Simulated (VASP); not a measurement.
Wanted: the native input for a VASP 6.6.1 run.

| Quantity | Value |
| --- | --- |
| Task | relaxation of cell and atoms |
| Functional | LDA |
| Potentials or basis | VASP PAW LDA potentials, release 64 (Ge_d, H) |
| Cutoff | 600 eV |
| k mesh | 9 × 9 × 6 |
| Occupations | gaussian, width 0.05 eV |
| Spin | no spin polarisation |
| Further INCAR settings | ALGO = Normal; EDIFF = 1e-06; IBRION = 2; EDIFFG = -0.02; NSW = 60; ISIF = 3 |

The structure of GeH lies in POSCAR:

```
GeH
1.0
    3.9700000000      0.0000000000      0.0000000000
   -1.9850000000      3.4381208530      0.0000000000
    0.0000000000      0.0000000000      5.5400000000
Ge H
2 2
Direct
    0.3333333333      0.6666666667      0.5667870036
    0.6666666667      0.3333333333      0.4332129964
    0.3333333333      0.6666666667      0.8483754513
    0.6666666667      0.3333333333      0.1516245487
```

Measurements of this composition are mostly on another form, of space group No. 186.

These files were run (other wordings do the same):

INCAR

```
SYSTEM = GeH
PREC = Accurate
ENCUT = 600
EDIFF = 1E-6
ISMEAR = 0
SIGMA = 0.05
LREAL = .False.
LASPH = .True.
NELM = 60
ALGO = Normal
ISIF = 3
LWAVE = .False.
LCHARG = .False.
GGA = CA
IBRION = 2
NSW = 60
EDIFFG = -0.02
```

KPOINTS

```
regular mesh
0
Gamma
  9 9 6
  0 0 0
```

Potentials or basis: VASP PAW LDA potentials, release 64 (Ge_d, H).

Launch:

```bash
$ cat potpaw_LDA.64/Ge_d/POTCAR potpaw_LDA.64/H/POTCAR > POTCAR
$ mpirun -np 1 vasp_std > vasp.out
```

Results of the run:

```yaml
Relaxed_volume: 16.18 Å³/atom
Relaxed_cell: a = 3.987 Å, b = 3.987 Å, c = 4.704 Å, α = 90.00°, β = 90.00°, γ = 120.00°
Space_group_after_relaxing_to_0.05_Å: P-3m1 (No. 164)
Energy_gained_by_relaxing: 14.2 meV/atom
Ionic_steps: 29
Pressure_after_relaxing: 0.0 GPa
Largest_force_after_relaxing: 0.010 eV/Å
Band_gap_on_the_k_mesh: 0.90 eV, direct
```

Caveat: an odd mesh through Γ misses points on the zone boundary, where band edges often lie.

Wall time 35 min on 1 thread of AMD EPYC 7R43 64-Core Processor (Zen 3) (shared host), peak memory 0.21 GiB.
